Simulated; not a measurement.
input.yaml

```yaml
crystal:
  lattice:
    - [3.6385976766, 0.0, 0.0]
    - [-1.8192988383, 3.1511180221, 0.0]
    - [0.0, 0.0, 5.867070411]
  atoms:
    - { symbol: Dy, position: [0.3333333333, 0.6666666667, 0.25], spin: 4.663, spin_axis: [0, 0, 1] }
    - { symbol: Dy, position: [0.6666666667, 0.3333333333, 0.75], spin: 4.663, spin_axis: [0, 0, 1] }
hamiltonian:
  xc: pbe
  pseudopotentials:
    kind: paw_fr
    paw:
      Dy: "pseudopotentials/Dy.paw"
basis:
  ecutwfc: 420
  fft_grid_basis: typed
kpoints:
  mp_grid: { grid: [10, 10, 6], shift: [0, 0, 0] }
magnetization:
  noncollinear: true
  spin_orbit: true
scf:
  occupations: { method: fermi_dirac, width: 0.05 }
```

and its output:

```
band count auto-derived: 60 (N_el = 40.0; filled up to band 40; 48 by the electrons, moments and atoms)
Engine: dft, x86_64-unknown-linux-gnu
Pseudopotentials: kind: paw_fr
Pseudopotential: Dy, paw_fr, valence charge 20, recommended cutoff 420 eV (normal) 
Functional definition: PBE
  parameter kappa = 0.804
  parameter beta = 0.06672455060314922
  exchange = pbe_x(kappa = kappa, mu = beta*pi^2/3)
  correlation = pbe_c(beta = beta)
Crystal: 2 atoms, lattice volume = 67.270 Å³
Basis set: ecut = 420 eV, 1315 PW (Γ)
Bands: 60, of which v1, the nominal top of the filled ones, is band 40 counted from 1 (39 counted from 0)
Symmetry: 12 space group operations + 12 with time reversal
Magnetic group: BNS 194.270 (UNI 1500), of the structure as read, at distance tolerance 4.1e-5 Å
k-points: 56 of 600 (time reversal used)
Projection manifold: j_resolved (fully-relativistic pseudo-atomic orbitals)
Non-local potential: Dy, projectors of the file, l = 0: 3, l = 1: 4, l = 2: 4, l = 3: 6
PAW form: soft (Blöchl's): semilocal exchange-correlation on the pseudo side does not see the compensation charge
PAW one-centre angular grid: Dy, 590 points (default); XC on 64 Gauss nodes
Initial density: superposition of atomic densities (chi_scale 0.1, normalization cell)
Starting moments: Σ|m| = 9.326 μB on 2 of 2 sites
Initial wavefunctions: pseudopotential atomic-orbital guess
Functional: x = pbe(κ = 0.804, μ = 0.2195149727645171), c = pbe(β = 0.06672455060314922)
SCF iter   1: F=—  HF=-21232.888268 eV  |F-HF|=—  |Δ(HF+E_count)|=         —  Δρ=3.14e-1  dr2=2.69e-1  dr2_m=1.52e1  ethr=3.10e-3  |M|=9.84e0 ∫|m|=9.85e0 μB  |m|>n=0.0e0 m-floor=0.0e0 τ_xc=4.0e-15 mc-row=0.0e0  β_m=0.30  ⟨swp⟩=7.2  Hψ=16979  notcnv=0  defer=6
Mixer restart at iter 1: flushing history
spin=Noncollinear: Kerker preconditioning applied to the charge; magnetization (m_x, m_y, m_z) channels mix plain (no charge-response kernel on spin).
SCF iter   2: F=—  HF=-21233.439664 eV  |F-HF|=—  |Δ(HF+E_count)|=   5.51e-1  Δρ=2.33e-1  dr2=1.12e-1  dr2_m=8.35e0  ethr=6.73e-4  |M|=9.84e0 ∫|m|=9.84e0 μB  |m|>n=0.0e0 m-floor=0.0e0 τ_xc=4.2e-3 mc-row=0.0e0  β_m=0.65  ⟨swp⟩=3.0  Hψ=6460  notcnv=0  defer=93
SCF iter   3: F=—  HF=-21236.283584 eV  |F-HF|=—  |Δ(HF+E_count)|=    2.84e0  Δρ=2.73e-2  dr2=4.07e-1  dr2_m=9.70e-3  ethr=2.79e-4  |M|=9.68e0 ∫|m|=9.69e0 μB  |m|>n=0.0e0 m-floor=0.0e0 τ_xc=8.1e-3 mc-row=0.0e0  β_m=0.51  ⟨swp⟩=5.9  Hψ=9888  notcnv=0  defer=113
SCF iter   4: F=—  HF=-21234.471165 eV  |F-HF|=—  |Δ(HF+E_count)|=    1.81e0  Δρ=6.34e-3  dr2=2.37e-2  dr2_m=6.36e-3  ethr=2.79e-4  |M|=9.65e0 ∫|m|=9.65e0 μB  |m|>n=0.0e0 m-floor=0.0e0 τ_xc=7.8e-3 mc-row=0.0e0  β_m=0.75  ⟨swp⟩=5.8  Hψ=10080  notcnv=0  defer=20
...
SCF iter  18: F=-21234.786400 eV  HF=-21234.786400 eV  |F-HF|=2.93e-9  |Δ(HF+E_count)|=   6.29e-7  Δρ=1.10e-5  dr2=4.21e-8  dr2_m=2.10e-8  ethr=2.50e-10  |M|=9.36e0 ∫|m|=9.37e0 μB  |m|>n=0.0e0 m-floor=0.0e0 τ_xc=2.1e-2 mc-row=0.0e0  ⟨swp⟩=11.1  Hψ=33889  notcnv=0
SCF 2 converged in 18 iterations: F = -21234.786400 eV  dr2 = 4.21e-8
SCF converged after 18 iterations
Magnetization: |M| = 9.3619 μB,  M = (-0.0000, +0.0000, +9.3619) μB
Absolute magnetization: 9.4027 μB (∫|m|, with the PAW one-centre terms)
  site 0: m = (-0.0000, +0.0000, +4.5874) μB, |m| = 4.5874 μB  (R = 1.49 Å)
  site 1: m = (-0.0000, +0.0000, +4.5874) μB, |m| = 4.5874 μB  (R = 1.49 Å)
Free energy (F): -21234.786400 eV
Harris-Foulkes:  -21234.786400 eV  (|F-HF|=2.93e-9)
Internal energy: -21234.664531 eV  (E = F + TS)
E sigma→0 (E₀):  -21234.725465 eV
Entropy (-TS):   -0.121869 eV (-60.935 meV/atom)
Fermi energy:    11.537124 eV
--- Per-component energies (eV) ---
  E_band       = -38.410445
  E_kinetic    = 730.093994
  E_local      = -7081.038033  (includes V_loc(G=0)·N_el)
  E_nonlocal   = 1553.585945
  E_hartree    = 2925.586009
  E_xc         = -363.285248
  E_vxc        = -417.191262  (∫ρ·V_xc dr)
  E_paw        = -13846.228311  (= ΣΔE_a)
  E_vpaw       = -675.050731  (= ΣTr[D̂ρ^β])
  E_aug_tail   = -0.000009  (compensation charges beyond the density's cutoff)
  E_ewald      = -5153.378877
  E_smearing   = -0.121869  (= −TS)
  E_closure    = 0.000000  (closes the sum)
  Σ components = -21234.786400   (vs F -21234.786400, Δ=0.00e0)
--- Band table (eV; the first three rows and the last of 124) ---
  k-point 0: bands = ["-35.3625", "-35.3165", "-33.3726", "-33.3187", "-14.2914", "-14.1528", "-13.8707", "-13.6157", "-9.6683", "-9.5718", "-9.4175", "-9.1411", "-8.9903", "-8.5232", "-8.2581", "-8.1499", "6.5366", "6.9273", "8.1107", "8.1455", "8.1507", "8.1613", "8.3296", "8.3441", "8.3713", "8.4060", "8.9821", "8.9852", "9.0185", "9.0434", "9.0875", "9.0995", "9.4871", "9.8953", "11.3319", "11.3848", "11.3874", "11.4406", "11.4414", "11.5235", "12.3211", "12.3329", "12.3801", "12.5059", "12.5473", "12.5611", "12.5691", "12.7059", "12.7247", "13.0921", "13.4470", "13.6368", "13.6737", "14.0290", "14.0465", "14.1980", "14.2310", "14.3047", "14.6400", "14.8223"]
  k-point 1: bands = ["-35.3594", "-35.3196", "-33.3690", "-33.3223", "-14.2820", "-14.1619", "-13.8535", "-13.6326", "-9.6619", "-9.5783", "-9.3915", "-9.1031", "-9.0219", "-8.5684", "-8.2509", "-8.1572", "6.7211", "7.1160", "8.1127", "8.1427", "8.1516", "8.1607", "8.3298", "8.3493", "8.3664", "8.4014", "8.9833", "8.9919", "9.0149", "9.0416", "9.0840", "9.1013", "9.3317", "9.7325", "11.3360", "11.3685", "11.3899", "11.4370", "11.4459", "11.5186", "12.2767", "12.2866", "12.3313", "12.4989", "12.5442", "12.5579", "12.5711", "12.7077", "12.7235", "13.0508", "13.3788", "13.4570", "13.5727", "13.9119", "13.9521", "14.0587", "14.1285", "14.1520", "14.5259", "14.7528"]
  k-point 2: bands = ["-35.3510", "-35.3281", "-33.3592", "-33.3322", "-14.2563", "-14.1869", "-13.8065", "-13.6789", "-9.6443", "-9.5961", "-9.3189", "-9.1058", "-8.9970", "-8.6887", "-8.2313", "-8.1772", "7.2414", "7.6465", "8.1185", "8.1354", "8.1542", "8.1587", "8.3335", "8.3545", "8.3613", "8.3893", "8.7679", "8.9901", "9.0057", "9.0111", "9.0345", "9.1056", "9.1180", "9.1977", "11.3442", "11.3484", "11.3974", "11.4251", "11.4613", "11.5042", "12.2402", "12.2522", "12.3197", "12.5131", "12.5383", "12.5620", "12.5744", "12.7140", "12.7220", "13.0194", "13.0726", "13.3229", "13.4816", "13.6438", "13.6913", "13.8454", "13.8778", "14.0423", "14.2355", "14.4221"]
  k-point 123: bands = ["-35.3122", "-35.3122", "-33.3135", "-33.3135", "-14.3577", "-14.3577", "-13.8155", "-13.8155", "-9.9492", "-9.9492", "-9.3450", "-9.3450", "-8.8740", "-8.8740", "-8.4855", "-8.4855", "8.1300", "8.1300", "8.1375", "8.1375", "8.2950", "8.2950", "8.4066", "8.4066", "8.9930", "8.9930", "9.0133", "9.0133", "9.1579", "9.1579", "9.7947", "9.7947", "10.1626", "10.1626", "11.4097", "11.4097", "11.4486", "11.4486", "11.4713", "11.4713", "11.6357", "11.6357", "12.0139", "12.0139", "12.3968", "12.3968", "12.5195", "12.5195", "12.6249", "12.6249", "12.7548", "12.7548", "13.1126", "13.1126", "13.6613", "13.6613", "14.7688", "14.7688", "15.3640", "15.3640"]
```

With an open f shell the SCF can settle in more than one state.

Time and hardware: the run behind this (2 atoms in its input) took 4.2 min of wall time on 4 threads (processor not recorded). The program was a development build.
